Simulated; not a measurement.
A plane-wave DFT run (scalar-relativistic PAW potentials unless the input names others): input and command.

```yaml
crystal:
  lattice:
    - [-3.688085, 3.818228, -3.716717]
    - [3.68809, 3.817845, 3.716329]
    - [3.687846, -3.81784, -3.716089]
  atoms:
    - { symbol: Cu, position: [0.4983260192, 0.00115284, 0.4991765193] }
    - { symbol: Cu, position: [0.7463337535, 0.5008937924, 0.7475273366] }
    - { symbol: Cu, position: [0.5064361844, 0.7508559364, 0.7576092818] }
    - { symbol: Cu, position: [0.9977732484, 0.500598253, 0.4991892845] }
    - { symbol: Cu, position: [0.7463326645, 0.0008423312, 0.2474666111] }
    - { symbol: Cu, position: [0.5065699429, 0.2508854635, 0.257700192] }
    - { symbol: Cu, position: [0.99770102, 0.0005513036, 0.9991801448] }
    - { symbol: Cu, position: [0.4983489387, 0.5011914659, 0.9991800648] }
    - { symbol: Pd, position: [0.2507647872, 0.0009281132, 0.7519622403] }
    - { symbol: Pd, position: [0.9871471222, 0.2508757964, 0.7382834203] }
    - { symbol: Pd, position: [0.2588190774, 0.2583636139, 0.5024431133] }
    - { symbol: Pd, position: [0.7438044305, 0.7433708775, 0.5024773458] }
    - { symbol: Pd, position: [0.2507649847, 0.5008340401, 0.2518669434] }
    - { symbol: Pd, position: [0.9871926856, 0.7508682619, 0.238364564] }
    - { symbol: Pd, position: [0.74380152, 0.2433553981, 0.0024457297] }
    - { symbol: Pd, position: [0.2588037347, 0.7583891562, 0.002468091] }
basis:
  ecutwfc: 420
kpoints:
  mp_grid: { grid: [6, 6, 6] }
hamiltonian:
  xc: pbesol
  hubbard: { sites: [{ species: Pd, l: d, u_eff: 20.0 }] }
scf:
  occupations: { method: gaussian, width: 0.1 }
  max_iter: 60
output:
  forces: true
  eigenvalues: true
  stress: true
```

```bash
dft run input.yaml --threads 4 --pin off --max-ram 9216MiB --backend cpu --events-out ev --progress --plain --runs-dir out
```

Abridged log:
```
Basis set: ecut = 420 eV, 4101 PW (Γ), exchange–correlation on 90×90×90 points (8 copies of the dense FFT grid, shifted against one another)
Bands: 178, of which v1, the nominal top of the filled ones, is band 148 counted from 1 (147 counted from 0)
Symmetry: 1 space group operations
k-points: 112 of 216 (time reversal used)
SCF iter   1: F=—  HF=-107949.661869 eV  |F-HF|=—  |Δ(HF+E_count)|=         —  Δρ=1.02e-1  dr2=1.74e1  ethr=3.10e-3  ⟨swp⟩=5.0  Hψ=63021  notcnv=0  defer=1320
SCF iter   2: F=—  HF=-107947.075240 eV  |F-HF|=—  |Δ(HF+E_count)|=    2.59e0  Δρ=4.52e-2  dr2=4.06e0  ethr=3.10e-3  ⟨swp⟩=2.0  Hψ=32869  notcnv=0  defer=2648
SCF iter   3: F=—  HF=-107946.343527 eV  |F-HF|=—  |Δ(HF+E_count)|=   7.32e-1  Δρ=5.48e-2  dr2=4.31e0  ethr=1.37e-3  ⟨swp⟩=2.5  Hψ=39671  notcnv=0  defer=2668
SCF iter   4: F=—  HF=-107945.559937 eV  |F-HF|=—  |Δ(HF+E_count)|=   7.84e-1  Δρ=1.23e-2  dr2=2.40e-1  ethr=1.37e-3  ⟨swp⟩=2.0  Hψ=28048  notcnv=0  defer=2660
SCF iter   5: F=—  HF=-107945.583685 eV  |F-HF|=—  |Δ(HF+E_count)|=   2.37e-2  Δρ=1.46e-2  dr2=3.62e-1  ethr=8.12e-5  ⟨swp⟩=2.0  Hψ=32690  notcnv=0  defer=2660
SCF iter   6: F=—  HF=-107945.541849 eV  |F-HF|=—  |Δ(HF+E_count)|=   4.18e-2  Δρ=5.19e-3  dr2=5.88e-2  ethr=8.12e-5  ⟨swp⟩=2.0  Hψ=23799  notcnv=0  defer=2662
SCF iter   7: F=—  HF=-107945.534794 eV  |F-HF|=—  |Δ(HF+E_count)|=   7.05e-3  Δρ=1.26e-3  dr2=6.96e-3  ethr=1.99e-5  ⟨swp⟩=1.8  Hψ=23446  notcnv=0  defer=2650
SCF iter   8: F=—  HF=-107945.535232 eV  |F-HF|=—  |Δ(HF+E_count)|=   4.37e-4  Δρ=2.11e-3  dr2=6.17e-3  ethr=2.35e-6  ⟨swp⟩=2.0  Hψ=33670  notcnv=0  defer=2650
   ...
SCF iter  10: F=—  HF=-107945.534315 eV  |F-HF|=—  |Δ(HF+E_count)|=   2.94e-4  Δρ=2.91e-4  dr2=1.78e-4  ethr=6.86e-7  ⟨swp⟩=2.0  Hψ=21877  notcnv=0  defer=2650
SCF iter  11: F=—  HF=-107945.534297 eV  |F-HF|=—  |Δ(HF+E_count)|=   1.87e-5  Δρ=3.24e-4  dr2=1.63e-4  ethr=6.00e-8  ⟨swp⟩=2.1  Hψ=31598  notcnv=0  defer=2650
SCF iter  12: F=—  HF=-107945.534270 eV  |F-HF|=—  |Δ(HF+E_count)|=   2.70e-5  Δρ=1.09e-4  dr2=1.93e-5  ethr=5.51e-8  ⟨swp⟩=2.0  Hψ=29921  notcnv=0  defer=2650
SCF iter  13: F=—  HF=-107945.534517 eV  |F-HF|=—  |Δ(HF+E_count)|=   2.48e-4  Δρ=4.43e-5  dr2=3.55e-6  ethr=6.51e-9  ⟨swp⟩=2.0  Hψ=21647  notcnv=0  defer=2650
SCF iter  14: F=—  HF=-107945.534517 eV  |F-HF|=—  |Δ(HF+E_count)|=   5.83e-7  Δρ=1.17e-5  dr2=3.17e-7  ethr=1.20e-9  ⟨swp⟩=2.0  Hψ=22009  notcnv=0  defer=2650
SCF iter  15: F=—  HF=-107945.534517 eV  |F-HF|=—  |Δ(HF+E_count)|=   4.15e-9  Δρ=1.62e-5  dr2=4.45e-7  ethr=3.38e-11  ⟨swp⟩=9.2  Hψ=89071  notcnv=0
SCF iter  16: F=—  HF=-107945.534517 eV  |F-HF|=—  |Δ(HF+E_count)|=   1.21e-8  Δρ=1.37e-5  dr2=2.76e-7  ethr=1.07e-10  ⟨swp⟩=2.0  Hψ=32472  notcnv=0
SCF iter  17: F=-107945.534517 eV  HF=-107945.534517 eV  |F-HF|=9.59e-8  |Δ(HF+E_count)|=   3.59e-8  Δρ=7.91e-6  dr2=8.19e-8  ethr=3.38e-11  ⟨swp⟩=2.0  Hψ=58457  notcnv=0
SCF 1 converged in 17 iterations: F = -107945.534517 eV  dr2 = 8.19e-8
SCF converged after 17 iterations
Free energy (F): -107945.534517 eV
Harris-Foulkes:  -107945.534517 eV  (|F-HF|=9.59e-8)
Internal energy: -107945.514705 eV  (E = F + TS)
E sigma→0 (E₀):  -107945.524611 eV
Entropy (-TS):   -0.019812 eV (-1.238 meV/atom)
Fermi energy:    17.068784 eV
--- Forces (eV/Å), atoms counted from 1 ---
  atom   1  Cu     0.00042033     0.06878298     0.02668324
  atom   2  Cu    -0.00046487     0.00010041    -0.02970978
  atom   3  Cu     0.00003969     0.00046086    -0.10891635
  atom   4  Cu     0.00016328    -0.06929056     0.02726286
  atom   5  Cu    -0.00027700    -0.00005424    -0.02961067
  atom   6  Cu     0.00021149    -0.00022717    -0.10754245
  atom   7  Cu     0.00005002    -0.06877175     0.02678704
  atom   8  Cu     0.00026199     0.06897506     0.02687385
  atom   9  Pd    -0.00011042     0.00009130    -0.25138682
  atom  10  Pd     0.00017189     0.00004216     0.50828106
  atom  11  Pd     0.00029455     0.29424852    -0.08646797
  atom  12  Pd    -0.00024399    -0.29436007    -0.08624989
  atom  13  Pd     0.00027560     0.00001812    -0.25109945
  atom  14  Pd    -0.00062728    -0.00002411     0.50804725
  atom  15  Pd     0.00017249    -0.29419114    -0.08642174
  atom  16  Pd    -0.00033862     0.29421838    -0.08655877
--- Stress (GPa, compression-positive) ---
        4.161614      -0.000010      -0.005435
       -0.000010       6.498551       0.007992
       -0.005435       0.007992       5.316762
  P = ⅓ Tr σ = 5.3256 GPa (53.256 kbar)
Occupation matrices written to <dir>
```

Task: What is wrong with this input?

Result: The fault is an enormous or negative U (hamiltonian.hubbard: not typed → {"sites": [{"species": "Pd", "l": "d", "u_eff": 20.0}]}, the first being the value of the sound run). Setting it back cures it. The run converged all the same, with an energy at zero smearing 1.2 eV/atom above the reference's (the Hamiltonian itself differs), pressure 5.33 GPa, largest force 0.508 eV/Å, no gap on the mesh, so convergence alone doesn't show that an input is right. A reference run from the same start on usual settings converged with pressure -0.16 GPa, largest force 0.058 eV/Å, no gap on the mesh.

It took 2.4 min on 4 threads of Intel(R) Xeon(R) 6975P-C (Granite Rapids) (shared host), peak memory 4.2 GiB.